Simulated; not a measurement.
A crystal relaxed with r2SCAN in a plane-wave code has space group P6_3/mmc (No. 194) and a = 5.364 Å, c = 9.455 Å.

```
atom  site       x       y       z
  Cs    2a  0.0000  0.0000  0.0000
  Xx    2c  0.3333  0.6667  0.2500
```

r2SCAN gives a direct gap of 4.44 eV at Γ. PBE gives a direct gap of 3.88 eV at Γ. Meshes: r2SCAN 6×6×4, PBE 6×6×4.

Q: Which element is Xx?
A. Br
B. I
C. F
D. Cl

A: B. Xx is I: CsI, NiAs type. Around Cs lie 6 I at 3.90 Å; around I lie 6 Cs at 3.90 Å.

All values are calculated for a non-magnetic cell, which may be hypothetical.

Spin-orbit coupling is left out, which matters wherever the heavy atoms make up the band edges.

Cost: 5 timed runs behind this (inputs of 4 atoms) needed 16 to 76 s of wall time each (median 25 s), on 2 threads of Intel Xeon at 2.5 GHz (Skylake/Cascade Lake). The hosts were shared with other jobs. The program was a development build.
